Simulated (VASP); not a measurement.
**GaP (wurtzite): gaps by functional in VASP**

```cif
data_structure
_symmetry_space_group_name_H-M 'P 1'
_symmetry_Int_Tables_number 1
_cell_length_a 3.8421
_cell_length_b 3.8421
_cell_length_c 6.3370
_cell_angle_alpha 90.000
_cell_angle_beta 90.000
_cell_angle_gamma 120.000
_cell_volume 81.01
loop_
_atom_site_label
_atom_site_type_symbol
_atom_site_fract_x
_atom_site_fract_y
_atom_site_fract_z
_atom_site_occupancy
Ga1 Ga 0.33333 0.66667 0.00059 1
Ga2 Ga 0.66667 0.33333 0.50059 1
P1 P 0.33333 0.66667 0.37441 1
P2 P 0.66667 0.33333 0.87441 1
```

All runs share this cell. Band v is the last that the valence electrons fill when counted band by band, and c is the next. A negative gap between them is a band overlap, as in a metal.

| level | gap (eV) | least direct gap (eV) | pressure (GPa) |
| --- | --- | --- | --- |
| PBE | 1.37 | 1.37 | 2.4 |
| LDA | 1.21 | 1.21 | -2.7 |
| PBEsol | 1.28 | 1.28 | -0.7 |

Wall-clock times with 4 atoms in the input: PBE single point, 2.3 min; LDA single point, 2.3 min; PBEsol single point, 2.7 min. They ran on one MPI rank of Intel Xeon Platinum 8488C. Each time covers all that its run computed. The hosts were shared with other jobs.
